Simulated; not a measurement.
## What strain does to BeF2 (fluorite)

BeF2 (fluorite), relaxed with r2SCAN. The symmetry is Fm-3m (No. 225, cubic); conventional cell a = 4.522 Å, 7.71 Å³ an atom. Be has 8 F at 1.96 Å; F has 4 Be at 1.96 Å.

The axes x, y and z are those of this cell:
```
CELL_PARAMETERS angstrom
0.00000 2.26098 2.26098
2.26098 0.00000 2.26098
2.26098 2.26098 0.00000
ATOMIC_POSITIONS crystal
Be 0.00000 0.00000 0.00000
F 0.25000 0.25000 0.25000
F 0.75000 0.75000 0.75000
```

Unstrained: With PBE the valence top lies at X and the conduction bottom at Γ, 6.410 eV higher; the smallest vertical gap, at Γ, is 7.618 eV. With r2SCAN the valence top lies at X and the conduction bottom at Γ, 7.339 eV higher; the smallest vertical gap, at Γ, is 8.574 eV. The HSE06 gap is indirect, 8.566 eV (X to Γ), below the direct gap of 9.837 eV at Γ. Meshes: PBE 10×10×10, r2SCAN 10×10×10, HSE06 6×6×6. Strains are changes of length per length, and xy shears are angles. After each strain the atoms were relaxed again with r2SCAN within the symmetry that the strain leaves, so tilts or polar shifts that break it weren't tested; points keep the names that they have in the unstrained zone. One strained cell lies below the unstrained one, which is therefore a saddle: all changes count from an unstable reference. Values at 0 K without nuclear motion; spin polarisation is off, and the phase may be a hypothetical one.

Changes of the least gap in eV (an overlap counts as a negative gap):

| strain | volume change (%) | space group | PBE | r2SCAN | HSE06 | energy rise, r2SCAN (meV/atom) |
| --- | --- | --- | --- | --- | --- | --- |
| xy shear, engineering strain (angle) -5.0 % | -0.1 | Immm | +0.033 | +0.032 | +0.036 | -6.9 |
| uniaxial -5.0 % along z | -5.0 | I4/mmm | -0.006 | -0.005 | +0.041 | 35.6 |
| uniaxial -2.5 % along x | -2.5 | I4/mmm | +0.027 | +0.028 | +0.051 | 8.4 |
| isotropic -4.0 % on every length | -11.5 | Fm-3m | +1.122 | +1.139 | +1.201 | 63.6 |

Xy shear, engineering strain (angle) -5.0 %. HSE06: the gap goes from 8.566 to 8.602 eV (+0.036 eV); the X points, equivalent before, split by 16 meV, and the valence top lies at those like (1/2, 1/2, 0). Stress change with r2SCAN, compression positive: xx +0.14, yy +0.14, zz +0.48, xy -5.68 GPa.

Uniaxial -5.0 % along z, other directions held. HSE06: the gap goes from 8.566 to 8.607 eV (+0.041 eV); the X points, equivalent before, split by 436 meV, and the valence top lies at those like (1/2, 1/2, 0). Stress change with r2SCAN, compression positive: xx -0.83, yy -0.83, zz +31.44 GPa.

Uniaxial -2.5 % along x, other directions held. HSE06: the gap goes from 8.566 to 8.617 eV (+0.051 eV); the X points, equivalent before, split by 241 meV, and the valence top lies at those like (0, 1/2, 1/2). Stress change with r2SCAN, compression positive: xx +14.33, yy -0.45, zz -0.45 GPa.

Isotropic -4.0 % on every length. HSE06: the gap goes from 8.566 to 9.767 eV (+1.201 eV). Stress change with r2SCAN, compression positive: xx +25.44, yy +25.44, zz +25.44 GPa. For HSE06, dE_g/d ln V = -9.8 eV over this step.

The meshes of the hybrids are coarse, so their gaps aren't converged to the digits shown.

Wall times with 3 atoms in the input: PBE single point (5 runs), 0.47 to 1.2 s each; r2SCAN single point (5 runs), 0.82 to 2.1 s each; HSE06 single point (5 runs), 7 to 13 s each. They ran on 4 threads of Arm Neoverse V1. Launch command: `dft run input.yaml --threads 4 --pin off --max-ram 4608MiB --backend cpu --events-out ev --progress --plain --runs-dir out`. The times give a sense of scale, and aren't a controlled comparison. The hosts were shared, and the program was a development build.
